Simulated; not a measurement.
Energy ranking of Hf2Cl structures

These are results of DFT PBE, scalar-relativistic, plane waves, PAW, not measurements. Settings: cutoff 420 eV, Γ-centred meshes spaced at most about 0.3 Å⁻¹, and about 0.25 Å⁻¹ or finer for metals (2π included), Gaussian smearing. No spin polarisation.

The zero of energy is the elements' standard structures at the same level (Cl₂ as a molecule); no fitted shifts are applied.

These are static total energies at zero pressure. The comparison covers the computed candidates alone. These runs have no spin–orbit coupling, which can matter for Hf. In I4/mmm an odd number of electrons in the primitive cell allows no gap without spin; a larger cell or a magnetic state could open one. A magnetic state wasn't ruled out in cells without spin, among them I4/mmm.

Invented guesses were relaxed alike, and ends that match in structure were merged. ΔE counts from the first row. Coordination counts Cl atoms around Hf (those within 1.25 times the shortest such distance or 1.15 times the sum of covalent radii; the shortest distance is added where it is long for a bond). The ends were matched against large subsets of the Crystallography Open Database and the Materials Project, so a missing match doesn't prove that a structure is unreported.

```csv
#,reached from,type and space group,atoms,Å³/atom,coordination,ΔE (meV/atom),gap on mesh (eV),in databases
1,MoSi2 (C11b) type (I4/mmm),I4/mmm (No. 139),3,21.5,Hf 4,0,0.00,no match
2,anti-rutile type (P4_2/mnm),"anti-rutile, P4_2/mnm (No. 136)",6,20.6,Hf 3,359,0.00,no match
3,NdMg2 type (Fd-3m),Fd-3m (No. 227),6,24.9,Hf 6 from 3.5 Å,991,0.00,no match
```

The lowest: Space group I4/mmm (No. 139), tetragonal, a = 3.131 Å, c = 13.193 Å. Hf is surrounded by 8 Hf at 3.00–3.13 Å and 4 Cl at 3.18 Å; Cl is surrounded by 4 Cl at 3.13 Å and 8 Hf at 3.18 Å. Its energy over the elements is −0.29 eV/atom. Whether it is stable depends on the other phases of the system, which aren't compared here. An observed structure of this formula, if there is one, may be missing.

```cif
data_structure
_symmetry_space_group_name_H-M 'P 1'
_symmetry_Int_Tables_number 1
_cell_length_a 6.9578
_cell_length_b 6.9578
_cell_length_c 6.9578
_cell_angle_alpha 153.998
_cell_angle_beta 153.998
_cell_angle_gamma 37.103
_cell_volume 64.65
loop_
_atom_site_label
_atom_site_type_symbol
_atom_site_fract_x
_atom_site_fract_y
_atom_site_fract_z
_atom_site_occupancy
Hf1 Hf 0.67302 0.67302 0.00000 1
Hf2 Hf 0.32699 0.32699 0.00000 1
Cl1 Cl 0.00000 0.00000 0.00000 1
```

The second: Space group P4_2/mnm (No. 136), tetragonal, a = 6.165 Å, c = 3.245 Å. Hf is surrounded by 1 Cl at 2.39 Å, 2 Cl at 2.55 Å, 2 Hf at 3.25 Å and 8 Hf at 3.50 Å; Cl is surrounded by 2 Hf at 2.39 Å and 4 Hf at 2.55 Å. Counting Cl atoms around Hf, the first has Hf 4 and the second has Hf 3. Cells relaxed within their symmetry can be saddle points.

```cif
data_structure
_symmetry_space_group_name_H-M 'P4_2/mnm'
_symmetry_Int_Tables_number 136
_cell_length_a 6.1654
_cell_length_b 6.1654
_cell_length_c 3.2452
_cell_angle_alpha 90.000
_cell_angle_beta 90.000
_cell_angle_gamma 90.000
_cell_volume 123.36
loop_
_atom_site_label
_atom_site_type_symbol
_atom_site_symmetry_multiplicity
_atom_site_Wyckoff_symbol
_atom_site_fract_x
_atom_site_fract_y
_atom_site_fract_z
_atom_site_occupancy
Hf1 Hf 4 f 0.27444 0.27444 0.00000 1
Cl1 Cl 2 a 0.00000 0.00000 0.00000 1
```

Some structure types and database cells were kept out of the candidates from the start, so a known form may be missing.
